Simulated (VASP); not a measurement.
Input of a VASP 6.6.1 run:

Contents of INCAR:

```
ALGO     = Normal         # electronic algorithm
EDIFF    = 1E-6           # SCF threshold, eV
ENCUT    = 520            # plane-wave cutoff, eV
GGA      = PE             # functional
ISIF     = 2              # what is computed and relaxed
ISMEAR   = -1             # smearing method
LASPH    = T              # aspherical terms in the spheres
LCHARG   = F              # write CHGCAR
LREAL    = F              # projectors in reciprocal space
LWAVE    = F              # write WAVECAR
NBANDS   = 29             # bands
NELM     = 100            # most SCF steps
PREC     = Accurate       # precision mode
SIGMA    = 0.02           # smearing width, eV
```

Contents of KPOINTS:

```
k-points
0
Gamma
  6 6 6
```

Contents of POSCAR:

```
HfPbO3
1.0
    4.1319958751      0.0000000000      0.0000000000
    0.0000000000      4.1319958751      0.0000000000
    0.0000000000      0.0000000000      4.1319958751
Pb Hf O
1 1 3
Direct
    0.0000000000      0.0000000000      0.0000000000
    0.5000000000      0.5000000000      0.5000000000
    0.5000000000      0.5000000000      0.0000000000
    0.5000000000      0.0000000000      0.5000000000
    0.0000000000      0.5000000000      0.5000000000
```

Potentials or basis: VASP PAW PBE potentials, release 64 (Pb_d, Hf_pv, O).

Command:

```console
$ cat potpaw_PBE.64/Pb_d/POTCAR potpaw_PBE.64/Hf_pv/POTCAR potpaw_PBE.64/O/POTCAR > POTCAR
$ mpirun -np 1 vasp_std > vasp.out
```

(1) What does it give for the band gap on the k mesh?

(2) What does it give for the pressure?

Answers

(1) 2.46 eV, indirect (least direct gap 2.48 eV).

(2) 2.6 GPa.

Caveat: spin-orbit coupling is left out, which as a rule narrows the gap of such compounds by several tenths of an eV.

Timing: the PBE single point behind this (5 atoms in its input) took 31 s of wall time on one MPI rank of Intel Xeon Platinum 8259CL (Skylake/Cascade Lake). The host was shared, so the time is rough.
